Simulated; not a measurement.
# O started midway between two neighbours in cubic perovskite KTaO3, 41 atoms, charge +1

All numbers come from an electronic-structure code (PAW, plane waves, no spin–orbit coupling) at the single k point (¼, ¼, ¼) without its symmetry partners. The atoms were relaxed with PBEsol in a fixed cell; other functionals are single points on those atoms unless said otherwise. The valence top and gap of the host come from its small cell on a dense mesh, with the band extrema sought between the mesh points, lined up by the mean potential, PBEsol gap 2.13 eV, r²SCAN gap 2.63 eV. The charge correction uses an assumed dielectric constant of 200.

Relaxed structure:

```yaml
crystal:
  lattice:
    - [7.97088, 0.00000, 0.00000]
    - [0.00000, 7.97088, 0.00000]
    - [0.00000, 0.00000, 7.97088]
  atoms:
    - { symbol: K, position: [0.99819, 0.00175, 0.99940] }
    - { symbol: K, position: [0.98791, 0.99416, 0.49830] }
    - { symbol: K, position: [0.99834, 0.50467, 0.99865] }
    - { symbol: K, position: [0.98876, 0.51167, 0.49928] }
    - { symbol: K, position: [0.50827, 0.00132, 0.99935] }
    - { symbol: K, position: [0.51785, 0.99436, 0.49872] }
    - { symbol: K, position: [0.50850, 0.50429, 0.99860] }
    - { symbol: K, position: [0.51872, 0.51189, 0.49970] }
    - { symbol: Ta, position: [0.25209, 0.25594, 0.24328] }
    - { symbol: Ta, position: [0.25453, 0.25014, 0.75482] }
    - { symbol: Ta, position: [0.25401, 0.75050, 0.24958] }
    - { symbol: Ta, position: [0.25251, 0.75552, 0.74843] }
    - { symbol: Ta, position: [0.75178, 0.25298, 0.24934] }
    - { symbol: Ta, position: [0.75485, 0.25301, 0.74848] }
    - { symbol: Ta, position: [0.75398, 0.75282, 0.24777] }
    - { symbol: Ta, position: [0.75254, 0.75318, 0.75010] }
    - { symbol: O, position: [0.25342, 0.25290, 0.99905] }
    - { symbol: O, position: [0.25214, 0.16297, 0.49635] }
    - { symbol: O, position: [0.25330, 0.75310, 0.99907] }
    - { symbol: O, position: [0.25350, 0.75292, 0.49905] }
    - { symbol: O, position: [0.75331, 0.25309, 0.99912] }
    - { symbol: O, position: [0.75345, 0.25299, 0.49907] }
    - { symbol: O, position: [0.75349, 0.75296, 0.99905] }
    - { symbol: O, position: [0.75328, 0.75308, 0.49910] }
    - { symbol: O, position: [0.00609, 0.25377, 0.25233] }
    - { symbol: O, position: [0.00586, 0.25224, 0.74547] }
    - { symbol: O, position: [0.00330, 0.75261, 0.24962] }
    - { symbol: O, position: [0.00298, 0.75367, 0.74811] }
    - { symbol: O, position: [0.50091, 0.25385, 0.25282] }
    - { symbol: O, position: [0.50061, 0.25229, 0.74572] }
    - { symbol: O, position: [0.50376, 0.75236, 0.24986] }
    - { symbol: O, position: [0.50350, 0.75345, 0.74873] }
    - { symbol: O, position: [0.25410, 0.99942, 0.22755] }
    - { symbol: O, position: [0.25362, 0.00021, 0.76812] }
    - { symbol: O, position: [0.25309, 0.50582, 0.22983] }
    - { symbol: O, position: [0.25266, 0.50658, 0.77069] }
    - { symbol: O, position: [0.75343, 0.00371, 0.24837] }
    - { symbol: O, position: [0.75326, 0.00361, 0.74979] }
    - { symbol: O, position: [0.75350, 0.50240, 0.24845] }
    - { symbol: O, position: [0.75327, 0.50237, 0.74970] }
    - { symbol: O, position: [0.25446, 0.34322, 0.50179] }
```

Chemical potentials μ are those of reference phases of the elements at zero temperature by the same functional (the usual solids, diamond for C, grey Sn, and the molecules H2, N2, O2, F2, Cl2, Br2 and S8).

| functional | E(defect) − E(host) − Σ nμ + q·E_VBM (eV) | monopole (eV) | alignment (eV) | formation energy at E_F = VBM (eV) | moment (μB) | wall time, shared host |
| --- | --- | --- | --- | --- | --- | --- |
| PBEsol | 1.71 | 0.01 | 0.10 | 1.82 | 1.0 | 3.4 min on 7 threads of Neoverse-V2 (relaxation) |

Estimate the formation energy and moment that r²SCAN gives on these atoms.

2.01 eV at E_F = VBM (1.89 eV before the monopole term 0.01 eV and the alignment 0.11 eV), moment 1.0 μB.

How does the monopole term follow by hand for this cubic cell?

q²·α·e²/(4πε₀)/(2εL) with the Madelung constant α = 2.837 and e²/4πε₀ = 14.40 eV·Å: 1 × 2.837 × 14.40 / (2 × 200 × 7.971) = 0.01 eV.

r²SCAN one-electron levels near the gap (the ten most localised at most), from the host's valence top, not corrected for the charge's images:

```tsv
level (eV)	spin	filling	atoms sharing it	element of the atom with most weight
-0.27	down	1.00	3.9	O
-0.27	up	1.00	18.0	spread
-0.23	up	1.00	19.9	spread
-0.23	down	1.00	20.3	spread
-0.21	down	1.00	20.2	spread
-0.21	up	1.00	21.1	spread
-0.19	down	1.00	20.7	spread
-0.15	up	1.00	11.2	O
-0.14	down	1.00	14.6	spread
0.07	down	0.00	5.3	O
```

The charge may sit partly in a band of the host, at the cell's one k point and not at the band edge; then the formation energy is too high and the charge correction doesn't apply as it stands.

PBEsol tends to spread a hole over several anions where a hybrid would trap it on one, and single points on PBEsol atoms lack that distortion.

All elements are taken at their own reference at once; growth conditions shift these energies, within the limits that competing phases set.

The ideal cubic host may itself distort, and that gain is in these energies.

One k point and a cell of this size can leave errors of several tenths of an eV in such numbers.
